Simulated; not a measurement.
Input

```yaml
crystal:
  lattice:
    - [0.0, 2.3171635531, 2.3171635531]
    - [2.3171635531, 0.0, 2.3171635531]
    - [2.3171635531, 2.3171635531, 0.0]
  atoms:
    - { symbol: Co, position: [0.0, 0.0, 0.0], spin: 1.7 }
    - { symbol: Co, position: [0.5, 0.5, 0.5], spin: -1.7 }
hamiltonian:
  xc: blyp
  pseudopotentials:
    kind: paw
    paw:
      Co: "pseudopotentials/Co.paw"
basis:
  ecutwfc: 420
  fft_grid_basis: typed
kpoints:
  mp_grid: { grid: [19, 19, 19], shift: [0, 0, 0] }
magnetization:
  spin_polarized: true
scf:
  occupations: { method: fermi_dirac, width: 0.05 }
```

Terminal output

```
Engine: dft, aarch64-unknown-linux-gnu
Pseudopotentials: kind: paw
Pseudopotential: Co, paw, valence charge 17, recommended cutoff 420 eV (normal) 
Functional definition: BLYP
  parameter beta = 0.0042
  parameter a = 0.04918
  parameter b = 0.132
  parameter c = 0.2533
  parameter d = 0.349
  exchange = b88_x(beta = beta)
  correlation = lyp_c(a = a, b = b, c = c, d = d)
Crystal: 2 atoms, lattice volume = 24.883 Å³
Basis set: ecut = 420 eV, 531 PW (Γ), exchange–correlation on 48×48×48 points (8 copies of the dense FFT grid, shifted against one another)
Bands: 23, of which v1, the nominal top of the filled ones, is band 17 counted from 1 (16 counted from 0)
Symmetry: 48 space group operations
Space group: Fm-3m (ITA 225), of the structure as read, at distance tolerance 2.9e-5 Å
Magnetic group: BNS 225.121 (UNI 1623), of the structure as read, at distance tolerance 2.9e-5 Å
k-points: 220 of 6859
Non-local potential: Co, projectors of the file, l = 0: 3, l = 1: 2, l = 2: 3, l = 3: 1
PAW form: soft (Blöchl's): semilocal exchange-correlation on the pseudo side does not see the compensation charge
PAW frozen core: Co, regenerated for the run's functional, and the local potential with it (the file was generated under x = pbe(κ = 0.804, μ = 0.2195149727645171), c = pbe(β = 0.06672455060314922))
PAW one-centre angular grid: Co, 590 points (default); XC on 64 Gauss nodes
Initial density: superposition of atomic densities (chi_scale 0.1, normalization cell)
Starting moments: Σ|m| = 3.4 μB on 2 of 2 sites
Starting magnetic order: antiferromagnet; a translation exchanges its spin sublattices: spin-degenerate at every k-point
Initial wavefunctions: pseudopotential atomic-orbital guess
Functional: x = b88, c = lyp
iter 1 solved again at ethr=1.40e-3 eV; its pass at ethr=3.10e-3 eV (dr2=4.74e-1 eV) is discarded
SCF iter   1: F=—  HF=-10264.868783 eV  |F-HF|=—  |Δ(HF+E_count)|=         —  Δρ=1.23e-1 (↑1.23e-1 ↓1.23e-1)  dr2=4.75e-1  dr2_m=3.23e0  M=0.000 μB ∫|m|=1.467 μB  β_m=0.30  ethr=1.40e-3  ⟨swp⟩=1.0  Hψ=26439  notcnv=0
...
SCF iter   2: F=—  HF=-10267.257829 eV  |F-HF|=—  |Δ(HF+E_count)|=   3.52e-9  Δρ=2.16e-5 (↑2.16e-5 ↓5.44e-6)  dr2=1.29e-7  dr2_m=1.58e-8  M=-3.490 μB ∫|m|=3.618 μB  β_m=0.21  ethr=7.81e-11  ⟨swp⟩=2.2  Hψ=20115  notcnv=0  recentre
SCF iter   3: F=-10267.257829 eV  HF=-10267.257829 eV  |F-HF|=7.61e-9  |Δ(HF+E_count)|=   4.06e-9  Δρ=7.41e-6 (↑7.41e-6 ↓1.49e-6)  dr2=9.86e-9  dr2_m=4.21e-9  M=-3.490 μB ∫|m|=3.618 μB  ethr=7.81e-11  ⟨swp⟩=1.0  Hψ=22086  notcnv=0
SCF 3 converged in 3 iterations: F = -10267.257829 eV  dr2 = 9.86e-9
WARN: the starting moments were not kept: 1 of 2 ended reversed and 1 kept their direction, counting a site from 0.1 of the cell's largest site moment. The largest reversed, site 0 (counted from 0, in the order of the report's site_moments_mub), started with +1.7 μB and closes at -1.8e0 μB in its sphere. The starting moments cancel, and the net magnetisation is 3.5e0 μB in size, over 0.1 of its absolute magnetisation of 3.6e0 μB. The SCF closed on another magnetic arrangement than the starting moments describe; that does not show which of the two is lower. This SCF took its magnetisation from a saved state (the deck's checkpoint.read, a session's seed or a resume), or from the single point or search that the run made first, and not from the starting moments. Where the run's atoms have moved since that state, how it is taken is a key of its own (checkpoint.density_extrapolation: follow_atoms, where typed, takes the whole of its magnetisation to them with its atoms, but for some exceptions; the density_extrapolation keyword of a session's seed is the same key). To be rid of a resumed run's state, run its deck in a fresh run directory. To be rid of the state of a single point that the run made first, give starting moments in the input or, where a deck that gives them still makes one, type scf.lower_state_search: off. To try another start, run it without that state.
SCF converged after 3 iterations
Magnetization: -3.4900 μB (15.2550 up, 18.7450 down)
Absolute magnetization: 3.6178 μB (∫|ρ↑−ρ↓|, with the PAW one-centre terms)
Spin contamination: 0.0378 ħ² per cell (⟨S²⟩ above its minimum at these occupations)
Per-site moments (μB) at R_I (Å): [(-1.7540989272803311, 0.95582996565375), (-1.7541236013539514, 0.95582996565375)]
Free energy (F): -10267.257829 eV
Harris-Foulkes:  -10267.257829 eV  (|F-HF|=7.61e-9)
Internal energy: -10267.230889 eV  (E = F + TS)
E sigma→0 (E₀):  -10267.244359 eV
Entropy (-TS):   -0.026940 eV (-13.470 meV/atom)
Fermi energy:    16.480818 eV
--- Per-component energies (eV) ---
  E_band       = -563.713820
  E_kinetic    = 909.057467
  E_local      = -6250.622634  (includes V_loc(G=0)·N_el)
  E_nonlocal   = 913.725261
  E_hartree    = 2627.832880
  E_xc         = -313.586044
  E_vxc        = -403.101220  (∫ρ·V_xc dr)
  E_paw        = -3058.022819  (= ΣΔE_a)
  E_vpaw       = -988.439003  (= ΣTr[D̂ρ^β])
  E_aug_tail   = 0.000119  (compensation charges beyond the density's cutoff)
  E_ewald      = -5095.629298
  E_core_change = 0.014181  (= ΣΔE_core)
  E_smearing   = -0.026940  (= −TS)
  E_closure    = -0.000000  (closes the sum)
  Σ components = -10267.257829   (vs F -10267.257829, Δ=0.00e0)
--- Band table (eV; the first three rows and the last of 440) ---
  k-point 0 ↑: bands = ["-77.4303", "-77.2889", "-40.9371", "-40.9371", "-40.9371", "-40.6437", "-40.6437", "-40.6437", "8.3632", "13.2959", "13.2959", "13.8899", "13.8899", "13.8899", "17.6728", "17.6728", "17.6728", "18.2945", "18.2945", "28.5282", "28.5282", "28.5282", "29.9448"]
  k-point 1 ↑: bands = ["-77.4294", "-77.2898", "-40.9354", "-40.9352", "-40.9352", "-40.6462", "-40.6458", "-40.6458", "8.4267", "13.3173", "13.3173", "13.8828", "13.9181", "13.9181", "17.6493", "17.6551", "17.6551", "18.2400", "18.2400", "28.0411", "28.5338", "28.5338", "29.9190"]
  k-point 2 ↑: bands = ["-77.4264", "-77.2924", "-40.9305", "-40.9295", "-40.9295", "-40.6534", "-40.6520", "-40.6520", "8.6160", "13.3815", "13.3815", "13.8623", "14.0013", "14.0013", "17.5807", "17.6016", "17.6016", "18.0820", "18.0820", "26.8294", "28.5528", "28.5528", "30.0099"]
  k-point 219 ↓: bands = ["-79.4662", "-79.4631", "-43.0315", "-43.0260", "-42.8533", "-42.8246", "-42.6563", "-42.6517", "12.1796", "12.3755", "12.6666", "12.7053", "13.9832", "14.3296", "14.4088", "14.4620", "15.0212", "15.1009", "18.2344", "18.3744", "20.4654", "20.7983", "32.4377"]
```

The run behind this (2 atoms in its input) needed 51 s (wall time) on 2 threads (processor not recorded). The program was a development build.
